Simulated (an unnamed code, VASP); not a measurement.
# One calculation of Na2S, two programs

Contents of INCAR:

```
SYSTEM = Na2S
  ALGO = Fast
  EDIFF = 1E-6
  ENCUT = 520
  GGA = PE
  ISIF = 2
  ISMEAR = -1
  LASPH = .TRUE.
  LCHARG = .FALSE.
  LREAL = .FALSE.
  LWAVE = .FALSE.
  NBANDS = 17
  NELM = 100
  PREC = Accurate
  SIGMA = 0.02
```

Contents of KPOINTS:

```
k-points
0
G
  8 8 8
  0 0 0
```

Contents of POSCAR:

```
Na2S
1.0
   -0.0747121747      3.2554324508      3.2554324508
    3.2554324508     -0.0747121747      3.2554324508
    3.1807202761      3.1807202761      0.0000000000
S Na
1 2
Direct
    0.0000000000      0.0000000000      0.0000000000
    0.2533354748      0.2533354748      0.2466645252
    0.7466645252      0.7466645252      0.7533354748
```

Input for the unnamed code:

```yaml
crystal:
  lattice:
    - [-0.0747121747, 3.2554324508, 3.2554324508]
    - [3.2554324508, -0.0747121747, 3.2554324508]
    - [3.1807202761, 3.1807202761, 0.0]
  atoms:
    - { symbol: S, position: [0.0, 0.0, 0.0] }
    - { symbol: Na, position: [0.2533354748, 0.2533354748, 0.2466645252] }
    - { symbol: Na, position: [0.7466645252, 0.7466645252, 0.7533354748] }
kpoints:
  mp_grid: { grid: [8, 8, 8] }
  band_path:
    path:
      - [0.0, 0.0, 0.0]
      - [0.5, 0.0, 0.5]
      - [0.625, 0.25, 0.625]
      - [0.375, 0.375, 0.75]
      - [0.5, 0.5, 0.5]
      - [0.5, 0.25, 0.75]
    npoints: 1
hamiltonian:
  xc: pbe
scf:
  occupations: { method: fermi_dirac, width: 0.02 }
  n_extra_bands: 4
output:
  forces: true
  stress: true
  eigenvalues: true
```

Change from the starting cell: shear_xy strain -4.6%.

Alike in both runs: task single point; functional PBE; k mesh 8 × 8 × 8; occupations fermi-dirac, width 0.02 eV; no spin polarisation.

|  | VASP | unnamed code |
| --- | --- | --- |
| version | VASP 6.6.1 | unnamed code |
| potentials or method | VASP PAW PBE potentials, release 64 (S, Na_pv) | plane waves, PAW |
| plane-wave cutoff (eV) | 520 | 420 |
| valence electrons in the cell | 20 | 24 |

The unnamed code gave:

| Quantity | Value |
| --- | --- |
| gap on the k mesh at the Fermi level (eV) | 2.46 |
| pressure (GPa) | 0.8 |
| largest component of the traceless stress (GPa) | 0.85 |

Estimate VASP's values.

gap on the k mesh at the Fermi level (eV): 2.46; pressure (GPa): 0.8; largest component of the traceless stress (GPa): 0.86.

The two sets of potentials don't hold the same shells in valence.

A k mesh can miss the band edges.
